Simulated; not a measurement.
Theory: DFT PBE, scalar-relativistic, plane waves, PAW. Cutoff 420 eV, Γ-centred meshes of about 0.25 Å⁻¹ or finer for metals and 0.3 Å⁻¹ for insulators (2π included), Gaussian smearing. No spin polarisation.

These relaxed cells of Nb3GeP3S both derive from the rock-salt structure, more or less distorted, and differ in how Nb and Ge are arranged and how P and S are arranged on its sites.

Cell 1.

```
CELL_PARAMETERS angstrom
3.54135 0.00000 0.00000
0.00000 3.54135 0.00000
0.00000 0.00000 11.05583
ATOMIC_POSITIONS crystal
Nb 0.50000 0.50000 0.29640
Nb 0.00000 0.00000 0.52573
Nb 0.50000 0.50000 0.72508
Ge 0.00000 0.00000 0.00216
P 0.00000 0.00000 0.22763
P 0.50000 0.50000 0.50475
P 0.00000 0.00000 0.75794
S 0.50000 0.50000 0.96030
```

Cell 2.

```
CELL_PARAMETERS angstrom
4.91643 0.00000 0.00000
0.00000 4.91643 0.00000
0.00000 0.00000 5.29303
ATOMIC_POSITIONS crystal
Nb 0.50000 0.00000 0.32755
Nb 0.00000 0.50000 0.32755
Nb 0.50000 0.50000 0.95725
Ge 0.00000 0.00000 0.99054
P 0.50000 0.00000 0.83186
P 0.00000 0.50000 0.83186
P 0.00000 0.00000 0.50411
S 0.50000 0.50000 0.44594
```

Q: Which of the two orders is favoured, and by what margin per atom?

A: Cell 1 (P4mm) is lower; cell 2 (P4mm) lies 103 meV/atom higher. Cell 1, 17.3 Å³/atom, no gap on its mesh: Nb on its first site is surrounded by 1 P at 2.30 Å and 4 P at 2.62 Å; around Ge lie 1 P at 2.49 Å, 4 S at 2.55 Å and 1 P at 2.70 Å; P on its first site has 1 Ge at 2.49 Å and 4 Nb at 2.62 Å; around S lie 4 Ge at 2.55 Å and 1 Nb at 2.60 Å; 4 more sites not described. Cell 2, 16.0 Å³/atom, no gap on its mesh: around Nb on a site of symmetry 2mm lie 2 S at 2.54 Å, 4 P at 2.62–2.67 Å and 2 Ge at 3.04 Å; Ge has 6 P at 2.57–2.72 Å and 4 Nb at 3.04 Å; around P on a site of symmetry 2mm lie 4 Nb at 2.55–2.67 Å, 2 Ge at 2.60 Å and 2 P at 3.01 Å; S has 6 Nb at 2.54–2.71 Å; 2 more sites not described.

Cell 1 has imaginary phonons (to 67i cm⁻¹ on its k mesh, which matters in a metal), so it may be a saddle point. A kick in its own cell came back all the same. With atoms moved at random, cell 2 ended within 5 meV/atom of its own energy, in a cell of lower symmetry. Other orderings may lie lower.

The 103 meV/atom preference goes to the order that places Ge in a layer with S and leaves Nb mostly with P; in cell 2, Ge is instead surrounded by P and S by Nb. The likely reason is that the lower-energy order combines polar Ge–S bonding with strong covalent mixing of Nb d and P p states. The Nb–P contact of 2.30 Å is notably short and suggests some multiple-bond character, with Nb pulled towards one apical P and away from the S on the opposite side. Favourable bonding thus appears to outweigh denser packing, since cell 1 has the larger volume, and pressure should therefore narrow its advantage. Counting Ge as divalent leaves Nb formally trivalent with a partly filled d shell, consistent with the absence of a gap in both cells. The small energy change when cell 2 distorts indicates that its disadvantage lies mainly in the ordering, not in its imposed symmetry. Because the cation and anion arrangements change together, the energy difference cannot be assigned to either alone.

Wall times, where recorded: PBE cell relaxation (2 runs, 8 atoms), 1.8 to 3.3 min each on one thread; PBE phonon run, 14 min on 3 threads. They ran on Intel Xeon Platinum 8488C (Sapphire Rapids). Launch command of the longest: `dft run input.yaml --threads 3 --pin off --max-ram 7680MiB --backend cpu --events-out ev --progress --plain --runs-dir out`. Each time covers all that its run computed. The hosts were shared with other jobs. The program was a development build.
